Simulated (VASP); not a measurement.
Write the native input for VASP 6.6.1 that does the following.

```yaml
Task: single point
Functional: RPBE
Dispersion: D3(BJ)
Potentials_or_basis: VASP PAW PBE potentials, release 64 (C, O)
Cutoff: 400 eV
k_mesh: 1 × 1 × 1
Occupations: gaussian, width 0.01 eV
Spin: no spin polarisation
Further_INCAR_settings: ALGO = Normal; EDIFF = 1e-06; ISYM = 0
```

The structure of CO lies in POSCAR:

```
CO                                      
1.0
   11.4664208122      0.0000000000      0.0000000000
    0.0000000000     11.9664208122      0.0000000000
    0.0000000000      0.0000000000     12.4664208122
  C               O             
     1     1
Selective dynamics
Direct
     0.5219830802999965    0.5161969978000016    0.4612390425999990   F   F   F
     0.4773768660984496    0.4918125282876026    0.5398882485923223   T   T   T
```

These files were run (other wordings do the same):

INCAR

```
ALGO     = Normal         # electronic algorithm
EDIFF    = 1E-6           # SCF threshold, eV
ENCUT    = 400            # plane-wave cutoff, eV
GGA      = RP             # functional
ISIF     = 2              # what is computed and relaxed
ISMEAR   = 0              # smearing method
ISYM     = 0            
IVDW     = 12             # dispersion correction
LASPH    = T              # aspherical terms in the spheres
LCHARG   = F              # write CHGCAR
LREAL    = F              # projectors in reciprocal space
LWAVE    = F              # write WAVECAR
NELM     = 100            # most SCF steps
PREC     = Accurate       # precision mode
SIGMA    = 0.01           # smearing width, eV
```

KPOINTS

```
k-points
0
Gamma
  1 1 1
```

Potentials or basis: VASP PAW PBE potentials, release 64 (C, O).

The run is started by

```console
$ cat potpaw_PBE.64/C/POTCAR potpaw_PBE.64/O/POTCAR > POTCAR
$ mpirun -np 1 vasp_gam > vasp.out
```

It gave:

* Largest force: 0.500 eV/Å
* Gap between the frontier levels: 6.98 eV
* Dispersion energy per atom: -0.040 eV

Caveat: the standard files for N, O and F lose accuracy on very short bonds; the PAW data sets were made with another functional, which shifts forces and pressure a little.

It took 39 s on 1 thread of Intel(R) Xeon(R) 6975P-C (Granite Rapids) (shared host), peak memory 0.9 GiB.
